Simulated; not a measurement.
Input and command of a calculation (plane waves; scalar-relativistic PAW potentials unless the input names others):

```yaml
crystal:
  lattice:
    - [2.6885339057, 0.0, 0.0]
    - [-1.3442669528, 2.3283386613, 0.0]
    - [0.0, 0.0, 39.9409046016]
  atoms:
    - { symbol: Si, position: [0.0, 0.0, 0.4426193137] }
    - { symbol: O, position: [0.3333333333, 0.6666666667, 0.4655290407] }
    - { symbol: O, position: [0.6666666667, 0.3333333333, 0.4196554337] }
    - { symbol: Si, position: [0.3333333333, 0.6666666667, 0.5573806863] }
    - { symbol: O, position: [0.6666666667, 0.3333333333, 0.5803445663] }
    - { symbol: O, position: [0.0, 0.0, 0.5344709593] }
  periodic: [true, true, false]
basis:
  ecutwfc: 420
kpoints:
  mp_grid: { grid: [12, 12, 1] }
hamiltonian:
  xc: pbe
  dispersion: d3bj
scf:
  max_iter: 80
output:
  forces: true
  eigenvalues: true
  stress: true
```

```bash
dft run input.yaml --threads 1 --pin off --max-ram 2560MiB --backend cpu --events-out ev --progress --plain --runs-dir out
```

Q: What will the program do with this input?

A: The program refuses it, because of no occupation method (scf.occupations: {"method": "gaussian", "width": 0.02} → not typed). With the sound run's settings it is accepted.

Abridged log:
```
Error: YAML parse error: `scf.occupations.method` is required: fixed only where the cell keeps a band gap throughout the run, explicit beside scf.occupations.values (under evaluate: without them), else a smearing such as fermi_dirac (scf.occupations.width is optional; its entry in the input reference gives the default)
```